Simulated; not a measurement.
Input

```yaml
crystal:
  lattice:
    - [2.2297639506, 0.0, 0.0]
    - [0.0, 2.2297639506, 0.0]
    - [0.0, 0.0, 2.2297639506]
  atoms:
    - { symbol: Cu, position: [0.0, 0.0, 0.0] }
hamiltonian:
  xc: lda
  pseudopotentials:
    kind: paw
    paw:
      Cu: "pseudopotentials/Cu.paw"
basis:
  ecutwfc: 420
  fft_grid_basis: typed
kpoints:
  mp_grid: { grid: [15, 15, 15], shift: [0, 0, 0] }
magnetization:
  spin_polarized: false
scf:
  occupations: { method: fermi_dirac, width: 0.1 }
  lower_state_search: "off"
output:
  stress: true
```

Terminal output

```
Warning: the record states the generating functional pbe (its physics header spells it `PBE`), which answers neither for hamiltonian.xc's functional nor for the lda family's — results may be inconsistent (PPs are generated against a specific XC)
Engine: dft, aarch64-unknown-linux-gnu
Pseudopotentials: kind: paw
Pseudopotential: Cu, paw, valence charge 19, recommended cutoff 420 eV (normal) 
Functional definition: SPW92
  exchange = slater_x
  correlation = pw_c
Crystal: 1 atoms, lattice volume = 11.086 Å³
Basis set: ecut = 420 eV, 203 PW (Γ)
Bands: 14, of which v1, the nominal top of the filled ones, is band 10 counted from 1 (9 counted from 0)
Symmetry: 48 space group operations
Space group: Pm-3m (ITA 221), of the structure as read, at distance tolerance 2.2e-5 Å
k-points: 120 of 3375
Non-local potential: Cu, projectors of the file, l = 0: 3, l = 1: 2, l = 2: 3, l = 3: 1
PAW form: soft (Blöchl's): semilocal exchange-correlation on the pseudo side does not see the compensation charge
PAW frozen core: Cu, regenerated for the run's functional, and the local potential with it (the file was generated under x = pbe(κ = 0.804, μ = 0.2195149727645171), c = pbe(β = 0.06672455060314922))
PAW one-centre angular grid: Cu, 590 points (default); XC on 64 Gauss nodes
Initial density: superposition of atomic densities (neutral atoms: chi_scale 0, normalization atom), corrected by the library's trained network
Initial wavefunctions: pseudopotential atomic-orbital guess
Functional: x = slater, c = lda
SCF iter   1: F=—  HF=-6555.090551 eV  |F-HF|=—  |Δ(HF+E_count)|=         —  Δρ=1.89e-2  dr2=1.56e-2  ethr=1.77e-3  ⟨swp⟩=5.3  Hψ=8485  notcnv=0
SCF iter   2: F=—  HF=-6555.087933 eV  |F-HF|=—  |Δ(HF+E_count)|=   2.62e-3  Δρ=8.60e-3  dr2=5.38e-3  ethr=8.24e-5  ⟨swp⟩=2.2  Hψ=3885  notcnv=0  defer=24
SCF iter   3: F=—  HF=-6555.085565 eV  |F-HF|=—  |Δ(HF+E_count)|=   2.37e-3  Δρ=2.62e-3  dr2=2.73e-4  ethr=2.83e-5  ⟨swp⟩=2.0  Hψ=2592  notcnv=0  defer=24
SCF iter   4: F=—  HF=-6555.085445 eV  |F-HF|=—  |Δ(HF+E_count)|=   1.20e-4  Δρ=1.15e-4  dr2=9.91e-7  ethr=1.44e-6  ⟨swp⟩=1.2  Hψ=1788  notcnv=0  defer=24
SCF iter   5: F=—  HF=-6555.085454 eV  |F-HF|=—  |Δ(HF+E_count)|=   8.29e-6  Δρ=8.13e-5  dr2=4.37e-7  ethr=5.22e-9  ⟨swp⟩=2.0  Hψ=2325  notcnv=0  defer=24
SCF iter   6: F=-6555.085454 eV  HF=-6555.085454 eV  |F-HF|=2.79e-8  |Δ(HF+E_count)|=   2.58e-7  Δρ=3.36e-5  dr2=6.92e-8  ethr=5.26e-10  ⟨swp⟩=2.9  Hψ=6117  notcnv=0
SCF 1 converged in 6 iterations: F = -6555.085454 eV  dr2 = 6.92e-8
SCF converged after 6 iterations
Free energy (F): -6555.085454 eV
Harris-Foulkes:  -6555.085454 eV  (|F-HF|=2.79e-8)
Internal energy: -6555.078833 eV  (E = F + TS)
E sigma→0 (E₀):  -6555.082143 eV
Entropy (-TS):   -0.006621 eV (-6.621 meV/atom)
Fermi energy:    17.519774 eV
--- Per-component energies (eV) ---
  E_band       = -342.670433
  E_kinetic    = 303.334255
  E_local      = -4055.149684  (includes V_loc(G=0)·N_el)
  E_nonlocal   = 396.153639
  E_hartree    = 1791.917229
  E_xc         = -90.088284
  E_vxc        = -116.857647  (∫ρ·V_xc dr)
  E_paw        = -1594.385219  (= ΣΔE_a)
  E_vpaw       = -454.008266  (= ΣTr[D̂ρ^β])
  E_aug_tail   = 0.000214  (compensation charges beyond the density's cutoff)
  E_ewald      = -3307.310644
  E_core_change = 0.449660  (= ΣΔE_core)
  E_smearing   = -0.006621  (= −TS)
  E_closure    = -0.000000  (closes the sum)
  Σ components = -6555.085454   (vs F -6555.085454, Δ=0.00e0)
--- Stress (GPa, compression-positive) ---
       24.598911       0.000000       0.000000
       -0.000000      24.598911       0.000000
        0.000000       0.000000      24.598911
  P = ⅓ Tr σ = 24.5989 GPa (245.989 kbar)
```

Run time: the run behind this took 0.8 s (wall time) on 2 threads of Arm Neoverse V1. The host was shared, so the time is rough. The program was a development build.
